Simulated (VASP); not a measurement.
# Si7Ge (P-43m) in VASP: notebook

Runs on Si7Ge. Level: PBEsol. Tasks: phonons, dielectric tensor.

Program: VASP 6.6.1. These are calculated values, not measurements. Logs are shortened: lines on timing, memory, paths and dates and some standing lists are left out, and cuts for length are marked.

**1. The crystal as given**

The structure is cubic, space group P-43m (No. 215). The conventional cell has a = 5.461 Å, b = 5.461 Å, c = 5.461 Å, α = 90.00°, β = 90.00°, γ = 90.00°. Ge (site symmetry -43m) is surrounded by 4 Si at 2.39 Å. Si (site symmetry -42m) is surrounded by 4 Si at 2.36 Å. Si (site symmetry 3m) is surrounded by 3 Si at 2.36 Å and 1 Ge at 2.39 Å.

The cell was built by a generator and needn't be a form met in nature.

**2. Phonons, PBEsol**

POSCAR reads:

```
Si7Ge
1.0
    5.4606641275     -0.0000000000      0.0000000000
    0.0000000000     -5.4606641275     -0.0000000000
    0.0000000000     -0.0000000000     -5.4606641275
  Ge              Si
     1     7
Direct
     0.7500000000000000    0.7500000000000000    0.7500000000000000
     0.2500000000000000    0.2500000000000000    0.7500000000000000
     0.2500000000000000    0.7500000000000000    0.2500000000000000
     0.7500000000000000    0.2500000000000000    0.2500000000000000
     0.4974478066381230    0.0025521933618770    0.0025521933618770
     0.0025521933618770    0.4974478066381230    0.0025521933618770
     0.0025521933618770    0.0025521933618770    0.4974478066381230
     0.4974478066381230    0.4974478066381230    0.4974478066381230
```

INCAR.step1 reads:

```
SYSTEM = Si7Ge
PREC = Accurate
ENCUT = 600
EDIFF = 1E-8
ISMEAR = 0
SIGMA = 0.03
LREAL = .False.
LASPH = .True.
NELM = 80
ALGO = Fast
ISIF = 3
LWAVE = .False.
LCHARG = .False.
GGA = PS
KPAR = 4
IBRION = 2
NSW = 40
EDIFFG = -0.002
```

INCAR.step2 reads:

```
SYSTEM = Si7Ge
PREC = Accurate
ENCUT = 600
EDIFF = 1E-8
ISMEAR = 0
SIGMA = 0.03
LREAL = .False.
LASPH = .True.
NELM = 80
ALGO = Fast
ISIF = 2
LWAVE = .False.
LCHARG = .False.
GGA = PS
KPAR = 4
IBRION = 6
NFREE = 2
POTIM = 0.015
NSW = 1
```

KPOINTS reads:

```
Automatic mesh
0
Gamma
  4 4 4
  0 0 0
```

Potentials or basis: VASP PAW PBE potentials, release 64 (Ge_d, Si).

On the command line:

```sh
$ cat potpaw_PBE.64/Ge_d/POTCAR potpaw_PBE.64/Si/POTCAR > POTCAR
$ cp INCAR.step1 INCAR
$ mpirun -np 4 vasp_std > vasp.out
$ cp CONTCAR POSCAR
$ cp INCAR.step2 INCAR
$ mpirun -np 4 vasp_std > vasp.out
```

OUTCAR:

```text
SYSTEM = Si7Ge
   PREC = Accurate
   ENCUT = 600
   EDIFF = 1E-8
   ISMEAR = 0
   LREAL = .False.
   LASPH = .True.
   NELM = 80
   ISIF = 2
   GGA = PS
   IBRION = 6
   NFREE = 2
   POTIM = 0.015
   NSW = 1

 ion  position               nearest neighbor table
   1  0.750  0.750  0.750-   5 2.39   6 2.39   7 2.39   8 2.39
   2  0.250  0.250  0.750-   5 2.36   6 2.36   7 2.36   8 2.36
   3  0.250  0.750  0.250-   5 2.36   6 2.36   7 2.36   8 2.36
   4  0.750  0.250  0.250-   5 2.36   6 2.36   7 2.36   8 2.36
   5  0.497  0.003  0.003-   2 2.36   3 2.36   4 2.36   1 2.39
   6  0.003  0.497  0.003-   2 2.36   3 2.36   4 2.36   1 2.39
   7  0.003  0.003  0.497-   2 2.36   3 2.36   4 2.36   1 2.39
   8  0.497  0.497  0.497-   2 2.36   3 2.36   4 2.36   1 2.39

  LATTYP: Found a simple cubic cell.
 ALAT       =     5.4610963544

  Lattice vectors:

 A1 = (   5.4610963544,   0.0000000000,   0.0000000000)
 A2 = (   0.0000000000,  -5.4610963544,   0.0000000000)
 A3 = (   0.0000000000,   0.0000000000,  -5.4610963544)

Analysis of symmetry for initial positions (statically):
=====================================================================
 Subroutine PRICEL returns:
 Original cell was already a primitive cell.

 Routine SETGRP: Setting up the symmetry group for a
 simple cubic supercell.

 Subroutine GETGRP returns: Found 24 space group operations
 (whereof  6 operations were pure point group operations)
 out of a pool of 48 trial point group operations.

The static configuration has the point symmetry C_3v.
 The point group associated with its full space group is T_d .

Analysis of symmetry for dynamics (positions and initial velocities):
=====================================================================
 Subroutine PRICEL returns:
 Original cell was already a primitive cell.

 Routine SETGRP: Setting up the symmetry group for a
 simple cubic supercell.

 Subroutine GETGRP returns: Found 24 space group operations
 (whereof  6 operations were pure point group operations)
 out of a pool of 48 trial point group operations.

The dynamic configuration has the point symmetry C_3v.
 The point group associated with its full space group is T_d .

 Subroutine INISYM returns: Found 24 space group operations
 (whereof  6 operations are pure point group operations),
 and found     1 'primitive' translations

----------------------------------------------------------------------------------------

                                     Primitive cell

  volume of cell :     162.8694

  direct lattice vectors                    reciprocal lattice vectors
     5.461096354  0.000000000  0.000000000     0.183113414  0.000000000  0.000000000
     0.000000000 -5.461096354  0.000000000     0.000000000 -0.183113414  0.000000000
     0.000000000  0.000000000 -5.461096354     0.000000000  0.000000000 -0.183113414

  length of vectors
     5.461096354  5.461096354  5.461096354     0.183113414  0.183113414  0.183113414

  position of ions in fractional coordinates (direct lattice)
     0.750000000  0.750000000  0.750000000
     0.250000000  0.250000000  0.750000000
     0.250000000  0.750000000  0.250000000
     0.750000000  0.250000000  0.250000000
     0.497459056  0.002540944  0.002540944
     0.002540944  0.497459056  0.002540944
     0.002540944  0.002540944  0.497459056
     0.497459056  0.497459056  0.497459056

  ion indices of the primitive-cell ions
   primitive index   ion index
                 1           1
                 2           2
                 3           3
                 4           4
[... 56 lines left out ...]
   LNONCOLLINEAR =      F non collinear calculations
   LSORBIT =      F    spin-orbit coupling
   LASPH  =      T    aspherical Exc in radial PAW
   ENCUT  =  600.0 eV  44.10 Ry    6.64 a.u.  10.91 10.91 10.91*2*pi/ulx,y,z
   NELM   =     80;   NELMIN=  2; NELMDL=  0     # of ELM steps
   EDIFF  = 0.1E-07   stopping-criterion for ELM
   LREAL  =      F    real-space projection
   EDIFFG = 0.1E-06   stopping-criterion for IOM
   NSW    =    133    number of steps for IOM
   IBRION =      6    ionic relax: 0-MD 1-quasi-New 2-CG
   NFREE  =      2    steps in history (QN), initial steepest desc. (CG)
   ISIF   =      2    stress and relaxation
   ISYM   =      2    0-nonsym 1-usesym 2-fastsym
   POTIM  = 0.0150    time-step for ionic-motion
   TEBEG  =    0.0;   TEEND  =   0.0 temperature during run
   PSTRESS=    0.0 pullay stress
   NELECT =      42.0000    total number of electrons
   NUPDOWN=      -1.0000    fix difference up-down
   EMIN   =  10.00;   EMAX   =-10.00  energy-range for DOS
   EFERMI =   0.00;   METHOD = LEGACY
   ISMEAR =     0;   SIGMA  =   0.03  broadening in eV -4-tet -1-fermi 0-gaus
   EFERMI_NEDOS =   21; number of points for ismear=-14 and -15
   IALGO  =     68    algorithm
   IMIX   =      4    mixing-type and parameters
     AMIX     =   0.40;   BMIX     =  1.00
     AMIX_MAG =   1.60;   BMIX_MAG =  1.00
  volume/ion in A,a.u.               =      20.36       137.39
  Fermi-wavevector in a.u.,A,eV,Ry     =   1.042025  1.969141 14.773422  1.085816
  Thomas-Fermi vector in A             =   2.176672
   LORBIT       =      0    0 simple, 1 ext, 2 COOP (PROOUT), +10 PAW based schemes
   GGA     = PS    functional components
   LHFCALC =     F    Hartree Fock is set to
   AEXX    =    0.0000 exact exchange contribution
   IVDW    =     0    specifies the selected vdW correction
   LEPSILON=     F    determine dielectric tensor
   LRPA    =     F    only Hartree local field effects (RPA)
 finite differences with symmetry
 non-spin polarized calculation
 RMM-DIIS sequential band-by-band and
 Gauss-broadening in eV      SIGMA  =   0.03
  energy-cutoff  :      600.00
  volume of cell :      162.87
 maximum number of plane-waves:      5520
 NGX is ok and might be reduce to    48
   NGX = 21   NGY = 21   NGZ = 21

--------------------------------------- Ionic step        1  -------------------------------------------

 number of electron      42.0000002 magnetization

 Free energy of the ion-electron system (eV)
  ---------------------------------------------------
  ext. energy  EPLUGINS =         0.00000000
  ---------------------------------------------------
  free energy    TOTEN  =       -45.10500489 eV

  energy without entropy =      -45.10500489  energy(sigma->0) =      -45.10500489

------------------------ aborting loop because EDIFF is reached ----------------------------------------

  FORCE on cell =-STRESS in cart. coord.  units (eV):
  Direction    XX          YY          ZZ          XY          YZ          ZX
  --------------------------------------------------------------------------------------
  -------------------------------------------------------------------------------------
  Total       -0.0089576     -0.0089576     -0.0089576      0.0000000      0.0000000      0.0000000
  in kB       -0.0881172     -0.0881172     -0.0881172      0.0000000      0.0000000      0.0000000
  external PRESSURE =      -0.0881172 kB  Pullay stress =       0.0000000 kB
[... 323 lines left out ...]
--------------------------------------- Ionic step        9  -------------------------------------------

 number of electron      42.0000003 magnetization

 Free energy of the ion-electron system (eV)
  ---------------------------------------------------
  ext. energy  EPLUGINS =         0.00000000
  ---------------------------------------------------
  free energy    TOTEN  =       -45.10351671 eV

  energy without entropy =      -45.10351671  energy(sigma->0) =      -45.10351671

 E-fermi :   5.7873     XC(G=0):  -9.6330

 val. band max:        5.6649538326   @ k =   0.0000   0.0000   0.0000
 cond. band min:       5.9120847198   @ k =   0.0000   0.0000   0.0000
 fundamental gap:      0.2471308872
 Fermi energy:         5.7872942339

 k-point     1 :       0.0000    0.0000    0.0000
  band No.  band energies     occupation
      1     -18.4581      2.00000
      2     -18.4580      2.00000
      3     -18.4573      2.00000
      4     -18.4319      2.00000
      5     -18.4317      2.00000
      6      -6.4479      2.00000
[... 720 lines left out ...]
  FREE ENERGIE OF THE ION-ELECTRON SYSTEM (eV)
  ---------------------------------------------------
  free  energy   TOTEN  =       -45.1035167148 eV

  energy  without entropy=      -45.1035167148  energy(sigma->0) =      -45.10351671

 INTERNAL STRAIN TENSORS FROM DISPLACED ATOMS
 ============================================

 INTERNAL STRAIN TENSOR FOR ION    1 for displacements in x,y,z  (eV/Angst):
          X           Y           Z          XY          YZ          ZX
  --------------------------------------------------------------------------------
  x     0.00000    -0.00000    -0.00000     0.00000    -9.92682    -0.00000
  y     0.00000    -0.00000     0.00000     0.00000     0.00000    -9.92682
  z     0.00000     0.00000    -0.00000    -9.92682    -0.00000    -0.00000

 INTERNAL STRAIN TENSOR FOR ION    8 for displacements in x,y,z  (eV/Angst):
          X           Y           Z          XY          YZ          ZX
  --------------------------------------------------------------------------------
  x     0.27128    -0.21534    -0.21534    -0.05570     9.60844    -0.05571
  y     0.21534    -0.27128     0.21534     0.05571    -0.05570     9.60844
  z     0.21534     0.21534    -0.27128     9.60844    -0.05571     0.05570

 Eigenvectors and eigenvalues of the dynamical matrix
 ----------------------------------------------------

   1 f  =   14.922055 THz    93.758035 2PiTHz  497.746166 cm-1    61.712632 meV
             X         Y         Z           dx          dy          dz
      4.095822 -4.095822 -4.095822    -0.007876    0.083019    0.020053
      1.365274 -1.365274 -4.095822    -0.034860    0.367471    0.105831
      1.365274 -4.095822 -1.365274    -0.034860    0.438143    0.088760
      4.095822 -1.365274 -1.365274    -0.041564    0.367471    0.088760
      2.716672 -0.013876 -0.013876     0.120083   -0.316115   -0.013944
      0.013876 -2.716672 -0.013876     0.085415   -0.350782   -0.143853
      0.013876 -0.013876 -2.716672    -0.023442   -0.337167   -0.157468
      2.716672 -2.716672 -2.716672    -0.058110   -0.302499   -0.000328
[... 243 lines left out ...]
  24 f/i=    0.005796 THz     0.036417 2PiTHz    0.193331 cm-1     0.023970 meV
             X         Y         Z           dx          dy          dz
      4.095822 -4.095822 -4.095822    -0.067334    0.370345    0.356178
      1.365274 -1.365274 -4.095822    -0.041997    0.230987    0.222477
      1.365274 -4.095822 -1.365274    -0.041997    0.231327    0.222151
      4.095822 -1.365274 -1.365274    -0.042059    0.230987    0.222151
      2.716672 -0.013876 -0.013876    -0.042387    0.230788    0.221945
      0.013876 -2.716672 -0.013876    -0.041997    0.231178    0.222277
      0.013876 -0.013876 -2.716672    -0.041982    0.231104    0.222351
      2.716672 -2.716672 -2.716672    -0.041592    0.230715    0.221872

 ELASTIC MODULI CONTR FROM IONIC RELAXATION (kBar)
 Direction    XX          YY          ZZ          XY          YZ          ZX
 --------------------------------------------------------------------------------
 XX          -0.3896      0.1643      0.1643     -0.0000     -0.0000      0.0000
 YY           0.1643     -0.3896      0.1643     -0.0000      0.0000     -0.0000
 ZZ           0.1643      0.1643     -0.3896      0.0000      0.0000     -0.0000
 XY          -0.0000     -0.0000      0.0000   -278.5937      0.0000     -0.0000
 YZ          -0.0000      0.0000      0.0000     -0.0000   -278.5937     -0.0000
 ZX           0.0000     -0.0000     -0.0000     -0.0000     -0.0000   -278.5937
 --------------------------------------------------------------------------------
```

It took 4.4 min on 4 MPI ranks of AMD EPYC 9R45 (Zen 5), shared host; peak memory 0.52 GiB.

Results:

```yaml
Highest_phonon_frequency_at_Γ_LO-TO_splitting_left_out: 498 cm⁻¹
```

Phonon frequencies in cm⁻¹ (negative: imaginary):
| q point | frequencies |
| --- | --- |
| (0.000, 0.000, 0.000) | 0 0 0 109 109 109 136 136 136 335 335 335 399 404 404 433 433 433 452 452 452 498 498 498 |

Caveat: the PAW data sets were made with another functional, which shifts forces and pressure a little.

(Continued in part 2 of 2.)
